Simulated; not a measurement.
ScRu in the CsCl-type structure

Method: PBEsol, scalar-relativistic; no spin polarisation; PAW, 420 eV, Γ-centred 10×10×10 mesh, 0.05 eV Gaussian smearing; PAW files: the program's generated set soft_2.

Space group Pm-3m (No. 221). a = 3.165 Å, b = 3.165 Å, c = 3.165 Å, α = 90.00°, β = 90.00°, γ = 90.00°
```tsv
atom	site	symmetry	x	y	z
Sc	1a	m-3m	0.0000	0.0000	0.0000
Ru	1b	m-3m	0.5000	0.5000	0.5000
```

The start was a prototype's sites filled with these elements; the Crystallography Open Database holds the compound in this structure.

Q: Which orbitals carry the states at the Fermi level, and how many states are there?

A: Within 0.1 eV of it: Ru 4d 65 %, Sc 3d 24 % (shares among the projected shells). The Fermi level sits on a steep edge: the density of states is 3.1, 1.8 and 1.4 states/eV per cell at −0.1, 0 and +0.1 eV.

Density of states (tetrahedra, averaged over 0.4 eV; states/eV per cell of 2 atoms; energy in eV from the Fermi level):

```tsv
E (eV)	DOS
-6.05	0.00
-5.65	0.06
-5.25	0.12
-4.85	0.18
-4.45	0.24
-4.05	0.34
-3.65	0.67
-3.25	2.49
-2.85	3.01
-2.45	2.85
-2.05	2.74
-1.65	3.74
-1.25	2.89
-0.85	3.86
-0.45	2.70
-0.05	2.23
0.35	1.02
0.75	0.51
1.15	0.30
1.55	0.60
1.95	1.63
2.35	2.64
2.75	3.27
```

With 27 valence electrons in the calculation's cell and no magnetic order, the bands, two electrons each, can't all be full or empty: band theory demands a metal. (Only strong correlation, outside this picture, could make a Mott insulator of it.) The relaxed cell is 4 % smaller in volume than the cell of this structure in the Crystallography Open Database (16.43 Å³/atom, 1962).

Cost: the PBEsol single point behind this (2 atoms in its input) took 0.96 s of wall time on 4 threads (processor not recorded). The program was a development build.
